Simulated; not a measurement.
Geometry optimisation: input, command and trajectory.

```yaml
crystal:
  lattice:
    - [6.0240992238, 0.0, 0.0]
    - [-3.0120496119, 5.2170229627, 0.0]
    - [0.0, 0.0, 5.1466993369]
  atoms:
    - { symbol: C, position: [0.3333333333, 0.6666666667, 0.75], spin: 1.68 }
    - { symbol: C, position: [0.6666666667, 0.3333333333, 0.25], spin: 1.68 }
    - { symbol: Cl, position: [0.0, 0.0, 0.5], spin: 0.96 }
    - { symbol: Cl, position: [0.0, 0.0, 0.0], spin: 0.96 }
    - { symbol: F, position: [0.146, 0.2919999999, 0.25], spin: 0.36 }
    - { symbol: F, position: [0.854, 0.146, 0.75], spin: 0.36 }
    - { symbol: F, position: [0.854, 0.7080000001, 0.75], spin: 0.36 }
    - { symbol: F, position: [0.146, 0.854, 0.25], spin: 0.36 }
    - { symbol: F, position: [0.7080000001, 0.854, 0.25], spin: 0.36 }
    - { symbol: F, position: [0.2919999999, 0.146, 0.75], spin: 0.36 }
basis:
  ecutwfc: 420
kpoints:
  mp_grid: { grid: [3, 3, 4] }
hamiltonian:
  xc: pbe
scf:
  occupations: { method: gaussian, width: 0.1 }
  lower_state_search: "off"
output:
  forces: true
  stress: true
  eigenvalues: true
  populations: true
magnetization:
  spin_polarized: true
relax:
  adjacent_minimum: "off"
  f_tol: 0.04
  max_steps: 70
  cell: { stress_tol: 0.4 }
```

```bash
dft run input.yaml --threads 1 --pin off --max-ram 2560MiB --backend cpu --events-out ev --progress --plain --runs-dir out
```

Level of theory: DFT PBE, scalar-relativistic, plane waves, PAW.

Of 22 frames 10 are shown, positions in Å and forces in eV/Å; the SCF threshold varies from step to step. Steps run on the plane waves of an earlier cell, with a Pulay correction in the pressure. The basis is chosen afresh for the last frame, the zero of the energies, and at times for earlier ones too; energy and pressure step there, also at an unchanged geometry. Here that happened at steps 15 (-77 meV/atom, 5.1 GPa), 19 (-9 meV/atom, 0.9 GPa); the frames before carry an error of that size. The mark taken_back stands on steps that the optimiser undid.

```xyz
10
Lattice="6.0241 0.0000 0.0000 -3.0120 5.2170 0.0000 0.0000 0.0000 5.1467" Properties=species:S:1:pos:R:3:forces:R:3 pbc="T T T" step=1 free_energy_over_end_meV_per_atom=514.50 pressure_GPa=16.20
C     0.0000    3.4780    3.8600    0.0000    0.0000    0.0000
C     3.0120    1.7390    1.2867    0.0000    0.0000    0.0000
Cl    0.0000    0.0000    2.5734    0.0000    0.0000    0.0000
Cl    0.0000    0.0000    0.0000    0.0000    0.0000    0.0000
F     0.0000    1.5234    1.2867    0.0000    2.5301    0.0000
F     4.7048    0.7617    3.8600   -2.1911    1.2650    0.0000
F     3.0120    3.6937    3.8600    0.0000   -2.5301    0.0000
F    -1.6928    4.4553    1.2867    2.1911   -1.2650    0.0000
F     1.6928    4.4553    1.2867   -2.1911   -1.2650    0.0000
F     1.3193    0.7617    3.8600    2.1911    1.2650    0.0000
10
Lattice="6.0177 0.0000 0.0000 -3.0088 5.2115 0.0000 0.0000 0.0000 5.6530" Properties=species:S:1:pos:R:3:forces:R:3 pbc="T T T" step=3 free_energy_over_end_meV_per_atom=280.58 pressure_GPa=2.91
C     0.0000    3.4743    4.2397    0.0000    0.0000    0.0000
C     3.0088    1.7372    1.4132    0.0000    0.0000    0.0000
Cl    0.0000    0.0000    2.8265    0.0000    0.0000    0.0000
Cl    0.0000    0.0000    0.0000    0.0000    0.0000    0.0000
F     0.0000    1.6117    1.4132    0.0000    0.6449    0.0000
F     4.6220    0.8058    4.2397   -0.5585    0.3224    0.0000
F     3.0088    3.5998    4.2397    0.0000   -0.6449    0.0000
F    -1.6131    4.4056    1.4132    0.5585   -0.3224    0.0000
F     1.6131    4.4056    1.4132   -0.5585   -0.3224    0.0000
F     1.3957    0.8058    4.2397    0.5585    0.3224    0.0000
10
Lattice="5.3317 0.0000 0.0000 -2.6659 4.6174 0.0000 0.0000 0.0000 6.0636" Properties=species:S:1:pos:R:3:forces:R:3 pbc="T T T" step=6 free_energy_over_end_meV_per_atom=187.95 pressure_GPa=0.09
C     0.0000    3.0783    4.5477    0.0000    0.0000    0.0000
C     2.6659    1.5391    1.5159    0.0000    0.0000    0.0000
Cl    0.0000    0.0000    3.0318    0.0000    0.0000    0.0000
Cl    0.0000    0.0000    0.0000    0.0000    0.0000    0.0000
F     0.0000    1.6785    1.5159    0.0000   -0.1952    0.0000
F     3.8782    0.8392    4.5477    0.1691   -0.0976    0.0000
F     2.6659    2.9390    4.5477    0.0000    0.1952    0.0000
F    -1.2123    3.7782    1.5159   -0.1691    0.0976    0.0000
F     1.2123    3.7782    1.5159    0.1691    0.0976    0.0000
F     1.4536    0.8392    4.5477   -0.1691   -0.0976    0.0000
10
Lattice="5.2054 0.0000 0.0000 -2.6027 4.5080 0.0000 0.0000 0.0000 6.3166" Properties=species:S:1:pos:R:3:forces:R:3 pbc="T T T" step=8 free_energy_over_end_meV_per_atom=179.84 pressure_GPa=-2.17
C     0.0000    3.0053    4.7375    0.0000    0.0000    0.0000
C     2.6027    1.5027    1.5792    0.0000    0.0000    0.0000
Cl    0.0000    0.0000    3.1583    0.0000    0.0000    0.0000
Cl    0.0000    0.0000    0.0000    0.0000    0.0000    0.0000
F     0.0000    1.5910    1.5792    0.0000   -0.1972    0.0000
F     3.8276    0.7955    4.7375    0.1707   -0.0986    0.0000
F     2.6027    2.9170    4.7375    0.0000    0.1972    0.0000
F    -1.2249    3.7125    1.5792   -0.1707    0.0986    0.0000
F     1.2249    3.7125    1.5792    0.1707    0.0986    0.0000
F     1.3778    0.7955    4.7375   -0.1707   -0.0986    0.0000
10
Lattice="4.7147 0.0000 0.0000 -2.3573 4.0830 0.0000 0.0000 0.0000 6.6765" Properties=species:S:1:pos:R:3:forces:R:3 pbc="T T T" step=10 free_energy_over_end_meV_per_atom=245.50 pressure_GPa=5.92 taken_back
C     0.0000    2.7220    5.0074    0.0000    0.0000    0.0000
C     2.3573    1.3610    1.6691    0.0000    0.0000    0.0000
Cl    0.0000    0.0000    3.3383    0.0000    0.0000    0.0000
Cl    0.0000    0.0000    0.0000    0.0000    0.0000    0.0000
F     0.0000    1.2610    1.6691    0.0000    2.1690    0.0000
F     3.6226    0.6305    5.0074   -1.8784    1.0845    0.0000
F     2.3573    2.8220    5.0074    0.0000   -2.1690    0.0000
F    -1.2653    3.4525    1.6691    1.8784   -1.0845    0.0000
F     1.2653    3.4525    1.6691   -1.8784   -1.0845    0.0000
F     1.0921    0.6305    5.0074    1.8784    1.0845    0.0000
10
Lattice="4.9964 0.0000 0.0000 -2.4982 4.3270 0.0000 0.0000 0.0000 6.4461" Properties=species:S:1:pos:R:3:forces:R:3 pbc="T T T" step=13 free_energy_over_end_meV_per_atom=153.04 pressure_GPa=-0.31
C     0.0000    2.8847    4.8345    0.0000    0.0000    0.0000
C     2.4982    1.4423    1.6115    0.0000    0.0000    0.0000
Cl    0.0000    0.0000    3.2230    0.0000    0.0000    0.0000
Cl    0.0000    0.0000    0.0000    0.0000    0.0000    0.0000
F     0.0000    1.4571    1.6115    0.0000   -0.0363    0.0000
F     3.7346    0.7285    4.8345    0.0314   -0.0181    0.0000
F     2.4982    2.8699    4.8345    0.0000    0.0363    0.0000
F    -1.2363    3.5985    1.6115   -0.0314    0.0181    0.0000
F     1.2363    3.5985    1.6115    0.0314    0.0181    0.0000
F     1.2619    0.7285    4.8345   -0.0314   -0.0181    0.0000
10
Lattice="4.9914 0.0000 0.0000 -2.4957 4.3227 0.0000 0.0000 0.0000 6.4419" Properties=species:S:1:pos:R:3:forces:R:3 pbc="T T T" step=15 free_energy_over_end_meV_per_atom=75.55 pressure_GPa=5.11
C     0.0000    2.8818    4.8314    0.0000    0.0000    0.0000
C     2.4957    1.4409    1.6105    0.0000    0.0000    0.0000
Cl    0.0000    0.0000    3.2210    0.0000    0.0000    0.0000
Cl    0.0000    0.0000    0.0000    0.0000    0.0000    0.0000
F     0.0000    1.4526    1.6105    0.0000    0.0361    0.0000
F     3.7334    0.7263    4.8314   -0.0313    0.0180    0.0000
F     2.4957    2.8701    4.8314    0.0000   -0.0361    0.0000
F    -1.2377    3.5964    1.6105    0.0313   -0.0180    0.0000
F     1.2377    3.5964    1.6105   -0.0313   -0.0180    0.0000
F     1.2580    0.7263    4.8314    0.0313    0.0180    0.0000
10
Lattice="4.8601 0.0000 0.0000 -2.4301 4.2090 0.0000 0.0000 0.0000 6.9566" Properties=species:S:1:pos:R:3:forces:R:3 pbc="T T T" step=17 free_energy_over_end_meV_per_atom=14.47 pressure_GPa=1.29
C     0.0000    2.8060    5.2174    0.0000    0.0000    0.0000
C     2.4301    1.4030    1.7391    0.0000    0.0000    0.0000
Cl    0.0000    0.0000    3.4783    0.0000    0.0000    0.0000
Cl    0.0000    0.0000    0.0000    0.0000    0.0000    0.0000
F     0.0000    1.3913    1.7391    0.0000    0.1056    0.0000
F     3.6552    0.6957    5.2174   -0.0914    0.0528    0.0000
F     2.4301    2.8177    5.2174    0.0000   -0.1056    0.0000
F    -1.2251    3.5133    1.7391    0.0914   -0.0528    0.0000
F     1.2251    3.5133    1.7391   -0.0914   -0.0528    0.0000
F     1.2049    0.6957    5.2174    0.0914    0.0528    0.0000
10
Lattice="4.8134 0.0000 0.0000 -2.4067 4.1685 0.0000 0.0000 0.0000 7.1987" Properties=species:S:1:pos:R:3:forces:R:3 pbc="T T T" step=20 free_energy_over_end_meV_per_atom=0.84 pressure_GPa=0.38
C     0.0000    2.7790    5.3990    0.0000    0.0000    0.0000
C     2.4067    1.3895    1.7997    0.0000    0.0000    0.0000
Cl    0.0000    0.0000    3.5993    0.0000    0.0000    0.0000
Cl    0.0000    0.0000    0.0000    0.0000    0.0000    0.0000
F     0.0000    1.3819    1.7997    0.0000    0.0554    0.0000
F     3.6166    0.6909    5.3990   -0.0480    0.0277    0.0000
F     2.4067    2.7866    5.3990    0.0000   -0.0554    0.0000
F    -1.2100    3.4776    1.7997    0.0480   -0.0277    0.0000
F     1.2100    3.4776    1.7997   -0.0480   -0.0277    0.0000
F     1.1967    0.6909    5.3990    0.0480    0.0277    0.0000
10
Lattice="4.8134 0.0000 0.0000 -2.4067 4.1685 0.0000 0.0000 0.0000 7.2428" Properties=species:S:1:pos:R:3:forces:R:3 pbc="T T T" step=22 free_energy_over_end_meV_per_atom=0.00 pressure_GPa=-0.01
C     0.0000    2.7790    5.4321    0.0000    0.0000    0.0000
C     2.4067    1.3895    1.8107    0.0000    0.0000    0.0000
Cl    0.0000    0.0000    3.6214    0.0000    0.0000    0.0000
Cl    0.0000    0.0000    0.0000    0.0000    0.0000    0.0000
F     0.0000    1.3850    1.8107    0.0000    0.0112    0.0000
F     3.6140    0.6925    5.4321   -0.0097    0.0056    0.0000
F     2.4067    2.7836    5.4321    0.0000   -0.0112    0.0000
F    -1.2073    3.4760    1.8107    0.0097   -0.0056    0.0000
F     1.2073    3.4760    1.8107   -0.0097   -0.0056    0.0000
F     1.1994    0.6925    5.4321    0.0097    0.0056    0.0000
```

The start puts this composition into another compound's structure type, which needn't suit it. At the end the space group is P6_3/mmc (tolerance 0.05 Å).

It took 3.5 min on 1 thread of Arm Neoverse V2, with other jobs on the host, peak memory 0.63 GiB.

The state reached may not be the lowest one. The k mesh is coarse.